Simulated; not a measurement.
## Si2P: from a guess to a relaxed structure

The calculation used DFT PBE, scalar-relativistic, plane waves, PAW. Cutoff 420 eV, Gaussian smearing, Γ-centred meshes. Cell and atoms relax first on a coarse mesh, the cell is then made exact in the group found at 0.06 to 0.08 Å, and last on a converged mesh; the steps can't lower the symmetry of their start. No spin polarisation.

This trial cell of Si2P was written down by chemical analogy (R-3m, No. 166). Its size is a guess.

Space group R-3m:H (No. 166). a = 3.750 Å, b = 3.750 Å, c = 27.600 Å, α = 90.00°, β = 90.00°, γ = 120.00°
```
atom  site  symmetry       x       y       z
  Si    6c        3m  0.3333  0.6667  0.2326
  Si    6c        3m  0.3333  0.6667  0.0156
   P    6c        3m  0.6667  0.3333  0.2065
```

Energies over the elements count from the elements' standard structures at the same level, with no fitted energy shifts. The references include black phosphorus.

Problem. Which structure results?

Solution. The symmetry stays R-3m (No. 166). The volume per atom grows by 22.6 %, from 18.7 to 22.9 Å³. The shortest distance goes from 2.28 Å (Si–P) to 2.29 Å (Si–Si). The ratio c/a of the conventional cell changes by a factor of 1.33. Conventional cell: a = 3.654 Å, c = 35.661 Å. Around Si on its first site lie 3 P at 2.32 Å and 1 Si at 2.35 Å; Si on its second site has 4 Si at 2.29–2.35 Å; P is surrounded by 3 Si at 2.32 Å.

```xyz
6
Lattice="1.8268 1.0547 11.8870 -1.8268 1.0547 11.8870 0.0000 -2.1094 11.8870" Properties=species:S:1:pos:R:3 pbc="T T T"
Si    0.0000    0.0000   20.9793
Si    0.0000    0.0000   14.6817
Si    0.0000    0.0000   12.3303
Si    0.0000    0.0000   23.3307
P     0.0000    0.0000   31.8969
P     0.0000    0.0000    3.7641
```

Problem. Give its energy and gap.

Solution. The energy over the elements is −0.058 eV/atom. The gap on the 12×12×12 mesh of the 6-atom cell is 0.79 eV.

It lies below the elements, which doesn't yet make it stable against other compounds or structures.

The last run used Gaussian smearing of 0.02 eV. Weakly bound directions are ill-defined at this level, which has no dispersion term. Kohn–Sham gaps at this level usually fall short of measured ones. The reference form of P is held partly by dispersion forces, which this level lacks. A later test with randomly moved atoms came back to the same energy, though modes that don't fit the test's cell weren't probed.

Run times: 3 of the runs behind this (PBE cell relaxation; inputs of 6 atoms) took 20 s to 4 min of wall time each, on one thread of Intel Xeon Platinum 8488C (Sapphire Rapids). Launch command: `dft run input.yaml --threads 1 --pin off --max-ram 2560MiB --backend cpu --events-out ev --progress --plain --runs-dir out`. The hosts were shared with other jobs. The program was a development build.
